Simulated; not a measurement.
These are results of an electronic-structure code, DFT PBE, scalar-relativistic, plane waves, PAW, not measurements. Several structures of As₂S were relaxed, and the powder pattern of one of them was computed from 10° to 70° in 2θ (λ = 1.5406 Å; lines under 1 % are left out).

Cu Kα1 powder pattern (kinematic, no thermal factors).
```tsv
2θ (°)	relative intensity
18.53	100
21.26	61
21.39	17
25.13	6
26.74	47
27.34	36
28.35	43
32.64	91
33.14	55
35.80	3
37.17	2
37.34	14
37.43	18
37.58	4
38.75	29
39.15	29
40.80	9
41.21	7
42.01	26
43.21	27
43.30	16
43.57	18
46.94	29
47.47	6
48.26	2
48.85	2
49.93	5
50.18	7
50.25	28
50.36	24
50.72	21
51.44	5
51.58	10
52.07	9
52.53	16
52.82	1
53.75	9
54.22	13
55.09	7
55.41	4
56.40	4
57.29	5
57.39	7
58.35	6
58.48	2
58.64	7
58.89	4
58.92	2
60.38	2
60.84	6
61.00	4
61.31	3
61.50	6
62.08	3
62.28	8
63.94	5
64.78	3
65.76	7
67.15	8
67.19	9
67.31	4
67.66	2
68.19	6
68.40	2
68.45	3
69.56	3
```

**Question.** Which structure gives it?
A.

Space group P6_3/mmc (No. 194). a = 4.908 Å, b = 4.908 Å, c = 5.323 Å, α = 90.00°, β = 90.00°, γ = 120.00°
```json
{"atom": "As", "site": "2c", "symmetry": "-6m2", "x": "0.3333", "y": "0.6667", "z": "0.2500"}
{"atom": "As", "site": "2a", "symmetry": "-3m.", "x": "0.0000", "y": "0.0000", "z": "0.0000"}
{"atom": "S", "site": "2d", "symmetry": "-6m2", "x": "0.3333", "y": "0.6667", "z": "0.7500"}
```

B.

Space group Fm-3m (No. 225). a = 6.306 Å, b = 6.306 Å, c = 6.306 Å, α = 90.00°, β = 90.00°, γ = 90.00°
```csv
atom,site,symmetry,x,y,z
As,8c,-43m,0.2500,0.7500,0.7500
S,4a,m-3m,0.0000,0.0000,0.0000
```

C.

Space group P2_1 (No. 4). a = 3.871 Å, b = 8.352 Å, c = 5.096 Å, α = 90.00°, β = 110.18°, γ = 90.00°
```csv
atom,site,symmetry,x,y,z
As,2a,1,0.0189,0.7060,0.5352
As,2a,1,0.5710,0.0354,0.6522
S,2a,1,0.2570,0.5087,0.8755
```

**Answer.** C. Its strongest line, at 2θ = 18.53°, has d = λ/(2 sin θ) = 4.783 Å and is the (0 0 1) reflection of the conventional P2_1 cell with a = 3.871 Å, b = 8.352 Å, c = 5.096 Å, β = 110.2°. The others have their strongest lines at 36.6° (A); 40.4° (B).

The cells needn't be stable.
